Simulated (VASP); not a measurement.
Here is a VASP 6.6.1 calculation.

INCAR

```
SYSTEM = ZrS2
PREC = Accurate ; ENCUT = 520
EDIFF = 1E-7 ; ISMEAR = 0
SIGMA = 0.02 ; LREAL = .False.
LASPH = .True. ; NELM = 80
ALGO = Fast ; ISIF = 2
LWAVE = .False. ; LCHARG = .False.
LDIPOL = .True. ; IDIPOL = 3
DIPOL = 0.5 0.5 0.500 ; GGA = PE
IVDW = 12 ; NBANDS = 19
```

The input KPOINTS:

```
regular mesh
0
Gamma
  9 9 1
  0 0 0
```

File POSCAR:

```
ZrS2
1.0
    3.5419429415      0.0000000000      0.0000000000
   -1.7709714707      3.0674125661      0.0000000000
    0.0000000000      0.0000000000     32.0000000000
Zr S
1 2
Direct
    0.0000000000      0.0000000000      0.5000000000
    0.3333333333      0.6666666667      0.5492232931
    0.3333333333      0.6666666667      0.4507767069
```

Potentials or basis: VASP PAW PBE potentials, release 64 (Zr_sv, S).

Run with:

```console
$ cat potpaw_PBE.64/Zr_sv/POTCAR potpaw_PBE.64/S/POTCAR > POTCAR
$ mpirun -np 1 vasp_std > vasp.out
```

Question: What does it give for the dispersion energy per atom?

Answer: -0.254 eV.

Question: Estimate the largest force.

Answer: 0.005 eV/Å.

Question: Predict the band gap on the k mesh.

Answer: 1.03 eV, indirect (least direct gap 1.27 eV).

Forces in eV/Å, atoms in the order of the input:
```
Zr   0.000  0.000  0.000
S    0.000  0.000  0.005
S    0.000  0.000 -0.005
```

PBE gaps usually lie below the measured ones, often by a third to a half.

Run time: the PBE+D3(BJ) single point behind this (3 atoms in its input) needed 9.3 min on one MPI rank of Intel Xeon Platinum 8259CL (Skylake/Cascade Lake). The host was shared, so the time is rough.
